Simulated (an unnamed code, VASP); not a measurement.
## Co in VASP and in the unnamed code

```
CELL_PARAMETERS angstrom
0.00000 2.36454 2.36454
2.36454 0.00000 2.36454
2.36454 2.36454 0.00000
ATOMIC_POSITIONS crystal
Co 0.12500 0.12500 0.12500
Co 0.87500 0.87500 0.87500
```

Alike in both runs: task single point; functional LDA; k mesh 13 × 13 × 13; occupations fermi-dirac, width 0.1 eV; no spin polarisation.

```csv
,VASP,unnamed code
version,VASP 6.6.1,unnamed code
potentials or method,"VASP PAW LDA potentials, release 64 (Co)","plane waves (420 eV) with PAW, scalar-relativistic"
plane-wave cutoff (eV),520,420
valence electrons in the cell,18,34
```

The unnamed code gave:

* pressure (GPa): 7.4

Q: Estimate VASP's values.

A: Pressure (GPa): 5.1.

The two sets of potentials don't hold the same shells in valence. The unnamed code warned: «pseudo_functional_mismatch».

Caveats: the run has no spin polarisation. Spin polarisation is off, so any magnetic state and its effect on volume and gap are missing.

Time and hardware:

|  | VASP | unnamed code |
| --- | --- | --- |
| wall time | not given | 1.1 s |
| run on | 1 core | 2 threads |
| processor | AMD EPYC 7R43 (Zen 3) | Arm Neoverse V2 |
| launch command | `mpirun -np 1 vasp_std > vasp.out` | `dft run input.yaml --threads 2 --pin off --max-ram 5120MiB --backend cpu --events-out ev --progress --plain --runs-dir out` |

Each time is that of a single run on a host shared with other jobs, which can slow it. A time includes anything else that the run computed. The unnamed code was a development build.
